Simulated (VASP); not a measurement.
Set up this calculation in VASP 6.6.1, as the native input.

```
Task                   : single point
Functional             : PBE
Potentials or basis    : VASP PAW PBE potentials, release 64 (Ti_sv, S)
Cutoff                 : 520 eV
k mesh                 : 6 × 6 × 6
Occupations            : gaussian, width 0.05 eV
Spin                   : collinear spin, zero start
Starting moments       : [0.0, 0.0] μB
Hubbard terms          : Ti d U = 6 eV
Further INCAR settings : ALGO = Fast; EDIFF = 1e-06
```

The structure of TiS lies in POSCAR:

```
TiS
1.0
    0.0000000000      2.9609647500      2.9609647500
    2.9609647500      0.0000000000      2.9609647500
    2.9609647500      2.9609647500      0.0000000000
Ti S
1 1
Direct
    0.0000000000      0.0000000000      0.0000000000
    0.2500000000      0.2500000000      0.2500000000
```

The cell comes from a database or a generator and needn't be the stable form of this composition.

One way to write it, as run:

INCAR

```
SYSTEM = TiS
PREC = Accurate ; ENCUT = 520
EDIFF = 1E-6 ; ISMEAR = 0
SIGMA = 0.05 ; LREAL = .FALSE.
LASPH = .TRUE. ; NELM = 60
ALGO = Fast ; ISIF = 2
LWAVE = .FALSE. ; LCHARG = .TRUE.
ISPIN = 2 ; MAGMOM = 0 0
LORBIT = 11 ; LMAXMIX = 4
LDAU = .TRUE. ; LDAUTYPE = 2
LDAUL = 2 -1 ; LDAUU = 6 0
LDAUJ = 0 0 ; LDAUPRINT = 1
GGA = PE ; LELF = .TRUE.
LVHAR = .TRUE.
```

KPOINTS

```
regular mesh
0
G
  6 6 6
  0 0 0
```

Potentials or basis: VASP PAW PBE potentials, release 64 (Ti_sv, S).

Command:

```bash
$ cat potpaw_PBE.64/Ti_sv/POTCAR potpaw_PBE.64/S/POTCAR > POTCAR
$ mpirun -np 1 vasp_std > vasp.out
```

Results of the run:

```json
{
 "Pressure": "-6.6 GPa",
 "Band gap on the k mesh": "none (metal or under the smearing width)",
 "Net moment": "-2.00 μB per cell",
 "Site moments": "Ti -1.56; S +0.15 μB",
 "Valence electrons inside the program's atomic spheres": "Ti 9.99; S 3.73"
}
```

Run time: 60 s on 1 thread of Intel(R) Xeon(R) Platinum 8488C (Sapphire Rapids), on a shared host, peak memory 0.2 GiB.
